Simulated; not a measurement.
Gradients around a point defect in HfO2 with Se replacing O

Defect: Se replacing O, neutral cell, 24 atoms; a supercell of HfO2 (fluorite type, Fm-3m) built from a structure deposited in the COD, with the ions relaxed around the defect (PBE).

Space group F-43m (No. 216); a = 10.2300 Å.

| site | Wyckoff | site symmetry | x | y | z |
| --- | --- | --- | --- | --- | --- |
| Hf1 | 16e | .3m | 0.3649 | 0.1351 | 0.3649 |
| Hf4 | 16e | .3m | 0.8781 | 0.8781 | 0.6219 |
| Se | 4a | -43m | 0.5000 | 0.0000 | 0.5000 |
| O10 | 24g | 2.mm | 0.7500 | 0.0065 | 0.7500 |
| O16 | 4b | -43m | 0.0000 | 0.5000 | 0.0000 |
| O17 | 4d | -43m | 0.7500 | 0.7500 | 0.7500 |
| O18 | 24f | 2.mm | 0.0000 | 0.7387 | 0.0000 |
| O24 | 4c | -43m | 0.2500 | 0.2500 | 0.2500 |

One atom of each set is listed; the run and its k-mesh use a cell of 24 atoms with edges of 7.23, 7.23, 7.23 Å.

Level of theory: DFT, r2SCAN, plane waves and PAW, scalar-relativistic, 500 eV cutoff, Γ-centred 3×3×3 k-points, Fermi–Dirac smearing 0.01 eV.

C_Q = eQV_zz/h, which is 24.18 MHz for Q = 1 b and V_zz = 10²¹ V/m²; η = (V_xx − V_yy)/V_zz.

Moments used: Q(177Hf) = 3365 mb; Q(17O) = -25.58 mb. A dash for C_Q marks nuclei without such a moment.

Question: What gradients do the nuclei at and around the defect feel?

Answer: The run is not spin-polarised.

```tsv
site	atoms alike	distance (Å)	to the next image (Å)	V_zz (10²¹ V/m²)	η	C_Q (MHz)
Se	1	0.00	7.23	0.00	–	–
Hf1	4	2.39	5.46	-17.05	0.00	-1388
O18	6	2.67	5.67	-1.29	0.48	0.797
O10	6	3.62	3.62	0.84	0.02	-0.518
Hf4	4	4.25	4.25	-0.57	0.00	-46.6
O17	1	4.43	4.43	0.00	–	0
O24	1	4.43	4.43	0.00	–	0
O16	1	5.12	5.12	0.00	–	0
```

In the pure host every site is cubic and has no gradient, so all of these come from the defect and its images.

The impurity has 4 Hf at 2.39 Å.

The defect repeats with the cell of 24 atoms, so it feels its images. O10, Hf4, O17, O24 and O16 lie about as near to a second image as to the first, so V_zz and η there (zeros too) aren't those beside a lone defect. The relaxation keeps the site symmetry -43m of the start, so the impurity can't leave its site; a start off the site could end lower. This high-symmetry form of HfO2 is unstable when cold, to shifts of the oxygen columns, towards the tetragonal form. The symmetry of the cell holds that distortion back, wholly or in part, and it would change the field gradients, the more the larger the distortion. Without spin–orbit coupling the gradients at and beside Hf can be off by some per cent, at some sites by more. The cell keeps the host's lattice, and with the defect in it the r2SCAN pressure is 11 GPa.

Time and hardware: the run behind this (24 atoms in its input) took 84 s of wall time on one thread of Arm Neoverse V1. Launch command: `dft run input.yaml --threads 1 --pin off --max-ram 3072MiB --backend cpu --events-out ev --progress --plain --runs-dir out`. The machine was shared with other jobs. The program was a development build.
